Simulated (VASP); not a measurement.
VSe:

```
V Se
1.0
     0.00000    3.02652    3.02652
     3.02652    0.00000    3.02652
     3.02652    3.02652    0.00000
V Se
1 1
Direct
  0.00000 0.00000 0.00000
  0.25000 0.25000 0.25000
```

The cell comes from a database or a generator and needn't be the stable form of this composition.

Base run:

| Property | Result |
| --- | --- |
| Program | VASP 6.6.1 |
| Functional | LDA |
| Potentials or basis | VASP PAW LDA potentials, release 64 (V_sv, Se) |
| Cutoff | 520 eV |
| k mesh | 5 × 5 × 5 |
| Occupations | gaussian, width 0.05 eV |
| Spin | collinear spin, ferromagnetic start |
| Starting moments | [2.0, 0.0] μB |
| Fixed moment | 0 μB |
| Hubbard terms | V d U = 4 eV |

Its results: pressure -9.0 GPa; site moments V +0.06; Se +0.04 μB.

Question: The run is repeated on the same cell with these changes: hubbard terms from V d U = 4 eV to V d U = 7 eV; further incar settings from ALGO = Fast; EDIFF = 1e-06 to ALGO = Normal; EDIFF = 1e-06. What comes out?

Answer: Pressure -6.9 GPa; site moments V +0.06; Se +0.05 μB.

Caveats: the moment is held away from its start; the total moment is fixed, so each spin has its own Fermi level.

Run times: of two timed runs behind this (LDA+U single point; inputs of 2 atoms), the shorter took 14 s of wall time and the longer 17 s, on one MPI rank of Intel Xeon Platinum 8375C (Ice Lake). Launch command: `mpirun -np 1 vasp_std > vasp.out`. The hosts were shared with other jobs, which can slow a run.
